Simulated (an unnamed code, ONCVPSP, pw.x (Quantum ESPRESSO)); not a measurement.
# W: does the ONCV potential hold in the solid?

ONCVPSP 4.0.1.1 (patched build) input, shortened (lines: element, Z, core and valence counts, functional; n l f; lmax; l rc ep ncon nbas qcut; lloc lpopt rc5 dvloc0; l nproj debl; icmod fcfact rcfact), PBE, scalar-relativistic:

```
  W 74.00   10    5        4      upf
    1    0    2.00
    2    0    2.00
    2    1    6.00
    3    0    2.00
    3    1    6.00
    3    2   10.00
    4    0    2.00
    4    1    6.00
    4    2   10.00
    4    3   14.00
    5    0    2.00
    5    1    6.00
    5    2    4.00
    6    0    1.50
    6    1    0.50
    2
    0    2.05    0.00    4    8    7.70
    1    2.05    0.00    4    8    7.70
    2    1.90    0.00    4    8    5.00
    4    4    1.30    0.00
    0    2    2.00
    1    2    0.30
    2    2    0.70
    3    4.25    1.45
```

Atomic tests: cutoffs needed: 16 Ha and 52 Ha (the cutoffs (Ha) at which the residual kinetic energy of the hardest occupied pseudo-wave falls to 1 and 0.1 mHa per electron); ghost test: no bound ghost flagged; GHOST(+) flags only above 600 eV; configuration tests: 1 of 4 tests not solved or not reliable.

Crystal test: fcc W in pw.x 7.5, no spin, 14³ k-points, Fermi–Dirac smearing 0.01 Ry, cutoffs 125/500 Ry. The reference is all-electron LAPW (unnamed code) with the same functional, mesh and smearing; V0 and B0 come from Birch–Murnaghan fits to the pressures at five volumes. Errors are pseudo minus all-electron; Δ is the rms difference of the E(V) curves that follow from these fits, minima aligned, over ±6 % about the mean V0. Mesh and smearing are coarse, so the numbers serve the comparison and aren't converged zero-temperature values; the lattice is a test structure that the element need not adopt.

All-electron: a0 = 4.039 Å (V0 = 16.47 Å³/atom), B0 = 280.9 GPa.

Q: How far does the potential miss the all-electron equation of state?

A: mean pressure error (GPa): -2.84; a0 (Å): 4.026; a0 error (%): -0.34; B0 error (%): +0.6; Δ (meV/atom): 10.3. Atomic configuration tests: 1 of 4 tests not solved or not reliable.

```json
{"V (Å³/atom)": "15.654", "P all-electron (GPa)": "15.90", "P pseudo (GPa)": "12.54"}
{"V (Å³/atom)": "16.066", "P all-electron (GPa)": "7.42", "P pseudo (GPa)": "4.36"}
{"V (Å³/atom)": "16.478", "P all-electron (GPa)": "-0.06", "P pseudo (GPa)": "-2.86"}
{"V (Å³/atom)": "16.890", "P all-electron (GPa)": "-6.66", "P pseudo (GPa)": "-9.24"}
{"V (Å³/atom)": "17.302", "P all-electron (GPa)": "-12.47", "P pseudo (GPa)": "-14.85"}
```

Q: At the middle volume, how do free energy and pressure move when the wave cutoff is lowered (ecutrho kept at four times it)?

A:

```
cutoff (Ry)  shift of F (meV/atom)  shift of P (GPa)
         56                  +33.8             +0.36
         75                  +18.5             +0.05
        100                  +13.6             +0.13
```

Input at the middle volume:

```
&control
  calculation='scf', prefix='x', pseudo_dir='./', outdir='./tmp', tstress=.true., disk_io='none'
/
&system
  ibrav=0, nat=1, ntyp=1, ecutwfc=125, ecutrho=500, nbnd=15,
  occupations='smearing', smearing='fd', degauss=0.01
/
&electrons
  conv_thr=1e-09, mixing_beta=0.4, electron_maxstep=70
/
ATOMIC_SPECIES
W 1.0 W.UPF
CELL_PARAMETERS angstrom
  0.00000000 2.01972156 2.01972156
  2.01972156 0.00000000 2.01972156
  2.01972156 2.01972156 0.00000000
ATOMIC_POSITIONS crystal
W 0.0000 0.0000 0.0000
K_POINTS automatic
14 14 14 0 0 0
```

```bash
pw.x < W.scf.in > W.scf.out
```

Lines of the output:

```
Message from routine setup:
     using ibrav=0 with symmetry is DISCOURAGED, use correct ibrav instead
     lattice parameter (alat)  =       5.3977  a.u.
     unit-cell volume          =     111.1991 (a.u.)^3
     number of electrons       =        14.00
     number of Kohn-Sham states=           15
     kinetic-energy cutoff     =     125.0000  Ry
     charge density cutoff     =     500.0000  Ry
     scf convergence threshold =      1.0E-09
     Exchange-correlation= PBE
     number of k points=   104  Fermi-Dirac smearing, width (Ry)=  0.0100
     iteration #  1     ecut=   125.00 Ry     beta= 0.40
     total energy              =    -151.72633718 Ry
     estimated scf accuracy    <       0.05841855 Ry
     iteration #  2     ecut=   125.00 Ry     beta= 0.40
     total energy              =    -151.72737872 Ry
     estimated scf accuracy    <       0.00792318 Ry
     iteration #  3     ecut=   125.00 Ry     beta= 0.40
     total energy              =    -151.72837999 Ry
     estimated scf accuracy    <       0.00039557 Ry
     iteration #  4     ecut=   125.00 Ry     beta= 0.40
     total energy              =    -151.72840434 Ry
     estimated scf accuracy    <       0.00000659 Ry
     iteration #  5     ecut=   125.00 Ry     beta= 0.40
     total energy              =    -151.72840649 Ry
     estimated scf accuracy    <       0.00000044 Ry
     iteration #  6     ecut=   125.00 Ry     beta= 0.40
     total energy              =    -151.72840655 Ry
     estimated scf accuracy    <          3.5E-09 Ry
     iteration #  7     ecut=   125.00 Ry     beta= 0.40
     the Fermi energy is    20.9351 ev
!    total energy              =    -151.72840655 Ry
     estimated scf accuracy    <          7.0E-10 Ry
     smearing contrib. (-TS)   =      -0.00527712 Ry
     The total energy is F=E-TS. E is the sum of the following terms:
     one-electron contribution =     -18.92325949 Ry
     hartree contribution      =      17.44123043 Ry
     xc contribution           =     -32.51792103 Ry
     ewald contribution        =    -117.72317934 Ry
     convergence has been achieved in   7 iterations
          total   stress  (Ry/bohr**3)                   (kbar)     P=      -28.63
     Message from routine punch:
     Nothing written, as per user request (disk_io='none')
```

The run at the middle volume (104 k-points, 7 iterations) took about 80 s on one core of a shared host (Neoverse-N1, 64 threads, 124 GiB, load 55).
